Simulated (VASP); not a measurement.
# CoO (Pm-3m) in VASP: further runs, part 2 of 2

VASP 6.6.1. Earlier steps stand in the parts before.

## (4) Single point, PBE+U, collinear spin, antiferromagnetic start

This run uses another cell than the first one: it holds 4 atoms, not 2.

Input file INCAR:

```
SYSTEM = CoO
ALGO     = Normal         ! electronic algorithm
EDIFF    = 1E-6           ! SCF threshold, eV
ENCUT    = 520            ! plane-wave cutoff, eV
GGA      = PE             ! functional
ISIF     = 2              ! what is computed and relaxed
ISMEAR   = 0              ! smearing method
ISPIN    = 2              ! spin polarisation
LASPH    = .True.         ! aspherical terms in the spheres
LCHARG   = .False.        ! write CHGCAR
LDAU     = .True.         ! DFT+U
LDAUJ    = 0 0          
LDAUL    = 2 -1           ! shell
LDAUPRINT= 1            
LDAUTYPE = 2            
LDAUU    = 6 0            ! U, eV
LMAXMIX  = 4              ! l up to which the mixer works
LORBIT   = 11             ! projections on sites
LREAL    = .False.        ! projectors in reciprocal space
LWAVE    = .False.        ! write WAVECAR
MAGMOM   = 2 -2 0 0       ! initial moments
NBANDS   = 27             ! bands
NELM     = 100            ! most SCF steps
PREC     = Accurate       ! precision mode
SIGMA    = 0.05           ! smearing width, eV
```

Input file KPOINTS:

```
k-points
0
Gamma
  6 6 6
  0 0 0
```

Input file POSCAR:

```
CoO
1.0
    0.0000000000      2.5705263100      2.5705263100
    2.5705263100      0.0000000000      2.5705263100
    2.5705263100      2.5705263100      0.0000000000
Co O
2 2
Direct
    0.0000000000      0.0000000000      0.0000000000
    0.5000000000      0.5000000000      0.5000000000
    0.2500000000      0.2500000000      0.2500000000
    0.7500000000      0.7500000000      0.7500000000
```

The run is started by

```bash
> cat potpaw_PBE.64/Co/POTCAR potpaw_PBE.64/O/POTCAR > POTCAR
> mpirun -np 1 vasp_std > vasp.out
```

Run time: 69 s. Hardware: 1 thread of AMD EPYC 7R43 (Zen 3), shared host; peak memory 0.14 GiB.

The run converged. Its results:

```
Free energy                                           : -21.4569 eV
Pressure                                              : 14.5 GPa
Band gap on the k mesh                                : 2.41 eV
Net moment                                            : 0.00 μB per cell
Site moments                                          : Co +2.75, -2.75; O +0.00 μB
Valence electrons inside the program's atomic spheres : Co 7.88; O 5.02
```

Levels at points of the mesh, in eV from the valence-band top:
Spin up:
```
           k point  band 13  band 14  band 15  band 16  band 17  band 18
(0.00, 0.00, 0.00)    -1.26    -1.26    -1.26     2.41     4.47     4.47
(0.50, 0.00, 0.00)    -2.25    -1.37    -1.37     3.30     4.00     4.00
(0.50, 0.50, 0.00)    -0.70    -0.70    -0.22     3.31     3.90     3.90
```
Spin down:
| k point | band 12 | band 13 | band 14 | band 15 | band 16 | band 17 | band 18 | band 19 |
| --- | --- | --- | --- | --- | --- | --- | --- | --- |
| (0.00, 0.00, 0.00) | -2.32 | -1.26 | -1.26 | -1.26 | 2.41 | 4.47 | 4.47 | 4.47 |
| (0.50, 0.00, 0.00) | -2.25 | -2.25 | -1.37 | -1.37 | 3.30 | 4.00 | 4.00 | 7.33 |
| (0.50, 0.50, 0.00) | -2.12 | -0.70 | -0.70 | -0.22 | 3.31 | 3.90 | 3.90 | 6.60 |

Eigenvalues of the final occupation matrices:
| site | spin | trace | eigenvalues |
| --- | --- | --- | --- |
| site 1 d | 1 | 4.97 | 0.98 0.98 1.01 1.01 1.01 |
| site 1 d | 2 | 2.24 | 0.10 0.10 0.10 0.96 0.96 |
| site 2 d | 1 | 2.24 | 0.10 0.10 0.10 0.96 0.96 |
| site 2 d | 2 | 4.97 | 0.98 0.98 1.01 1.01 1.01 |

## (5) Single point, PBE+U, collinear spin, zero start

Input file INCAR:

```
SYSTEM = CoO
ALGO     = Normal         ! electronic algorithm
EDIFF    = 1E-6           ! SCF threshold, eV
ENCUT    = 520            ! plane-wave cutoff, eV
GGA      = PE             ! functional
ISIF     = 2              ! what is computed and relaxed
ISMEAR   = 0              ! smearing method
ISPIN    = 2              ! spin polarisation
LASPH    = .TRUE.         ! aspherical terms in the spheres
LCHARG   = .TRUE.         ! write CHGCAR
LDAU     = .TRUE.         ! DFT+U
LDAUJ    = 0 0          
LDAUL    = 2 -1           ! shell
LDAUPRINT= 1            
LDAUTYPE = 2            
LDAUU    = 6 0            ! U, eV
LELF     = .TRUE.         ! ELF
LMAXMIX  = 4              ! l up to which the mixer works
LORBIT   = 11             ! projections on sites
LREAL    = .FALSE.        ! projectors in reciprocal space
LVHAR    = .TRUE.       
LWAVE    = .FALSE.        ! write WAVECAR
MAGMOM   = 0 0            ! initial moments
NBANDS   = 18             ! bands
NELM     = 150            ! most SCF steps
PREC     = Accurate       ! precision mode
SIGMA    = 0.05           ! smearing width, eV
```

Input file KPOINTS:

```
k-points
0
G
  7 7 7
  0 0 0
```

Input file POSCAR:

```
CoO
1.0
    2.5705263100      0.0000000000      0.0000000000
    0.0000000000      2.5705263100      0.0000000000
    0.0000000000      0.0000000000      2.5705263100
Co O
1 1
Direct
    0.0000000000      0.0000000000      0.0000000000
    0.5000000000      0.5000000000      0.5000000000
```

Potentials or basis: VASP PAW PBE potentials, release 64 (Co, O).

The run is started by

```bash
> cat potpaw_PBE.64/Co/POTCAR potpaw_PBE.64/O/POTCAR > POTCAR
> mpirun -np 1 vasp_std > vasp.out
```

OUTCAR:

```text
SYSTEM = CoO
   EDIFF = 1E-6
   ENCUT = 520
   GGA = PE
   ISIF = 2
   ISMEAR = 0
   ISPIN = 2
   LASPH = .TRUE.
   LORBIT = 11
   LREAL = .FALSE.
   NELM = 150
   PREC = Accurate

 ion  position               nearest neighbor table
   1  0.000  0.000  0.000-   2 2.23   2 2.23   2 2.23   2 2.23   2 2.23   2 2.23   2 2.23   2 2.23

   2  0.500  0.500  0.500-   1 2.23   1 2.23   1 2.23   1 2.23   1 2.23   1 2.23   1 2.23   1 2.23

  LATTYP: Found a simple cubic cell.
 ALAT       =     2.5705263100

  Lattice vectors:

 A1 = (   2.5705263100,   0.0000000000,   0.0000000000)
 A2 = (   0.0000000000,   2.5705263100,   0.0000000000)
 A3 = (   0.0000000000,   0.0000000000,   2.5705263100)

Analysis of symmetry for initial positions (statically):
=====================================================================
 Subroutine PRICEL returns:
 Original cell was already a primitive cell.

 Routine SETGRP: Setting up the symmetry group for a
 simple cubic supercell.

[... 663 lines left out ...]
      5       5.9671      1.00000
      6       5.9671      1.00000
[... 397 lines left out ...]
      5       7.2594      1.00000
      6       7.2594      1.00000
[... 10 lines left out ...]
     17      46.0653      0.00000
     18      50.8761      0.00000

------------------------ aborting loop because EDIFF is reached ----------------------------------------

  FORCE on cell =-STRESS in cart. coord.  units (eV):
  Direction    XX          YY          ZZ          XY          YZ          ZX
  --------------------------------------------------------------------------------------
  -------------------------------------------------------------------------------------
  Total       -1.0739149     -1.0739149     -1.0739149      0.0000000      0.0000000     -0.0000000
  in kB     -101.3011343   -101.3011343   -101.3011343      0.0000000      0.0000000     -0.0000000
  external PRESSURE =    -101.3011343 kB  Pullay stress =       0.0000000 kB

 VOLUME and BASIS-vectors are now :
 -----------------------------------------------------------------------------
  energy-cutoff  :      520.00
  volume of cell :       16.99
      direct lattice vectors                 reciprocal lattice vectors
     2.570526310  0.000000000  0.000000000     0.389025390  0.000000000  0.000000000
     0.000000000  2.570526310  0.000000000     0.000000000  0.389025390  0.000000000
     0.000000000  0.000000000  2.570526310     0.000000000  0.000000000  0.389025390

 POSITION                                       TOTAL-FORCE (eV/Angst)
 -----------------------------------------------------------------------------------
      0.00000      0.00000      0.00000         0.000000      0.000000      0.000000
      1.28526      1.28526      1.28526         0.000000      0.000000      0.000000
 -----------------------------------------------------------------------------------
    total drift:                                0.000000      0.000000      0.000000

  FREE ENERGIE OF THE ION-ELECTRON SYSTEM (eV)
  ---------------------------------------------------
  free  energy   TOTEN  =        -6.6854062681 eV

  energy  without entropy=       -6.6825706970  energy(sigma->0) =       -6.68398848

 total charge

# of ion       s       p       d       tot
------------------------------------------
    1        0.273   0.337   7.504   8.114
    2        1.596   3.279   0.000   4.875
--------------------------------------------------
tot          1.869   3.616   7.504  12.989

 magnetization (x)

# of ion       s       p       d       tot
------------------------------------------
    1        0.000   0.000   0.001   0.001
    2        0.000  -0.000   0.000  -0.000
--------------------------------------------------
tot          0.000  -0.000   0.001   0.001
```

Run time: 28 s. Hardware: 1 thread of AMD EPYC 7R43 (Zen 3), shared host; peak memory 0.1 GiB.

Results:

| Property | Result |
| --- | --- |
| Free energy | -6.6854 eV |
| Pressure | -10.1 GPa |
| Band gap on the k mesh | none (metal or under the smearing width) |
| Net moment | 0.00 μB per cell |
| Valence electrons inside the program's atomic spheres | Co 8.11; O 4.88 |

Eigenvalues of the final occupation matrices:
```tsv
site	spin	trace	eigenvalues
site 1 d	1	3.77	0.62 0.62 0.62 0.96 0.96
site 1 d	2	3.77	0.62 0.62 0.62 0.96 0.96
```

## (6) The reference run

An earlier run on the cell as given: functional PBE; potentials or basis VASP PAW PBE potentials, release 64 (Co, O); cutoff 520 eV; k mesh 10 × 10 × 10; occupations fermi-dirac, width 0.05 eV; collinear spin, ferromagnetic start; starting moments [2.0, 0.0] μB.

- Pressure: 11.1 GPa
- Band gap on the k mesh: none (metal or under the smearing width)
- Net moment: 3.00 μB per cell
- Site moments: Co +2.49; O +0.45 μB
- Valence electrons inside the program's atomic spheres: Co 7.89; O 4.96

## (7) Overview

```csv
level,spin,U,fixed moment (μB),k mesh,smearing,supercell matrix,gap on the mesh (eV),pressure (GPa),moment (μB)
PBE+U,"collinear, ferromagnetic start",Co d U = 7 eV,4,7 × 7 × 7,gaussian 0.05 eV,-,-,65.3,4.00
PBE+U,"collinear, ferromagnetic start",Co d U = 6 eV,-,7 × 7 × 7,gaussian 0.05 eV,-,1.96,16.9,3.00
PBE+U,"collinear, antiferromagnetic start",Co d U = 6 eV,-,6 × 6 × 6,gaussian 0.05 eV,"[0, 1, 1, 1, 0, 1, 1, 1, 0]",2.41,14.5,0.00
PBE+U,"collinear, zero start",Co d U = 6 eV,-,7 × 7 × 7,gaussian 0.05 eV,-,none,-10.1,0.00
PBE,"collinear, ferromagnetic start",-,-,10 × 10 × 10,fermi-dirac 0.05 eV,-,none,11.1,3.00
```

Alike in all rows: task single point; potentials or basis VASP PAW PBE potentials, release 64 (Co, O); cell as given; cutoff (eV) 520.

On the cell as given the gap runs from zero (PBE+U) to 2.41 eV (PBE+U); the meshes differ, which moves gaps too. The pressure there spans -10.1 GPa (PBE+U) to 65.3 GPa (PBE+U); a positive pressure means that this level wants a larger cell, a negative one a smaller.

Caveats: a cell with one magnetic atom can't hold antiferromagnetic order, which such compounds often take (some runs); the moment is held away from its start (some runs); the pressure on the cell as given is tens of GPa (some runs); the total moment is fixed, so each spin has its own Fermi level (some runs); an odd mesh through Γ misses points on the zone boundary, where band edges often lie (some runs); semilocal functionals often make such compounds metallic where correlation or magnetic order opens a gap, which also shifts bond lengths (some runs).

Total energies depend on the potentials used, so only differences within one code and one set of settings carry meaning.
